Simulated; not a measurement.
## From formation energies to a reaction energy: In2GaP3

Theory: DFT PBE, scalar-relativistic, plane waves, PAW. Settings: cutoff 420 eV, Γ-centred meshes spaced at most about 0.3 Å⁻¹ (2π included), Gaussian smearing. No spin polarisation.

Energies over the elements count from the elements' standard structures at the same level, with no fitted energy shifts. The references include black phosphorus.

All energies are static (0 K, no zero-point motion). The reference form of P is held partly by dispersion forces, which this level lacks.

A trial structure of In2GaP3 (reached from: In and Ga ordered on zinc blende sites; relaxed: space group P3m1 (No. 156), a = 4.107 Å, c = 10.098 Å) has a formation energy of -0.276 eV/atom. At its composition the lowest mixture among the elements and 6 reference phases computed alike (others may be missing) consists of these:

```csv
phase,source,ΔE_f (eV/atom)
GaP (F-43m),Materials Project,-0.432
InP (F-43m),Materials Project,-0.245
```

Problem. Write the balanced decomposition and find its energy per atom, per formula unit and per mole of formula units.

Solution. Balancing In, Ga and P gives In2GaP3 → GaP + 2 InP. The left side holds 6 atoms, and the products take 2/6 (GaP) and 4/6 (InP) of them. The mixture therefore lies at 2/6 × (-0.432) + 4/6 × (-0.245) = -0.307 eV/atom. The reaction energy is -0.307 − (-0.276) = -0.031 eV/atom. Times 6 atoms that is -0.186 eV per In2GaP3, and times 96.485 it is -18 kJ per mole of In2GaP3. Decomposition is downhill, so the trial structure is unstable against this mixture.
